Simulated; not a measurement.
**A strain series on TlCl (rocksalt): isotropic on every length**

TlCl (rocksalt), relaxed with r2SCAN, then strained (isotropic on every length; changes of length per length, axes as in the cell below) with the atoms relaxed again within the symmetry that is left. Space group Fm-3m (No. 225), cubic; conventional cell a = 6.433 Å, 33.27 Å³ an atom. Around Tl lie 6 Cl at 3.22 Å; around Cl lie 6 Tl at 3.22 Å. Note: simulated data, non-magnetic, for a generated structure that need not be the stable one.

```yaml
crystal:
  lattice:
    - [0.00000, 3.21636, 3.21636]
    - [3.21636, 0.00000, 3.21636]
    - [3.21636, 3.21636, 0.00000]
  atoms:
    - { symbol: Tl, position: [0.00000, 0.00000, 0.00000] }
    - { symbol: Cl, position: [0.50000, 0.50000, 0.50000] }
```

Gaps are the least over each mesh (PBE 8×8×8, r2SCAN 8×8×8, HSE06 6×6×6 when unstrained) and the special points, which keep their unstrained names; stress is the change from the unstrained cell, compression positive.

```
strain (%)  gap, PBE (eV)  gap, r2SCAN (eV)  gap, HSE06 (eV)  edges, HSE06  mean stress, r2SCAN (GPa)  energy rise, r2SCAN (meV/atom)
     -2.76          2.086             2.374            2.782             L                      +2.30                            18.2
       0.0          2.408             2.712            3.158             L                       0.00                             0.0
      +2.0          2.598             2.914            3.386             L                      -1.14                             7.3
     +3.05          2.684             3.006            3.491             L                      -1.60                            16.5
```

Between zero and the nearest strains the slope of the HSE06 gap against strain is +0.136 eV per percent for negative and +0.114 for positive strain.

Spin-orbit coupling is left out; in compounds of Pb, Bi, Tl or Hg it can lower a gap by up to about 1 eV, split its edges or invert the bands.

The meshes of the hybrids are coarse, so their gaps aren't converged to the digits shown.

Wall-clock times with 2 atoms in the input: PBE single point (4 runs), 0.66 to 6 s each; r2SCAN single point (4 runs), 1.7 to 15 s each; HSE06 single point (4 runs), 29 s to 5.2 min each. They ran on 2 to 4 threads (processor not recorded). Launch command of the longest: `dft run input.yaml --threads 2 --pin off --max-ram 2211MiB --backend cpu --events-out ev --progress --plain --runs-dir out`. The times give a sense of scale, and aren't a controlled comparison. The program was a development build.
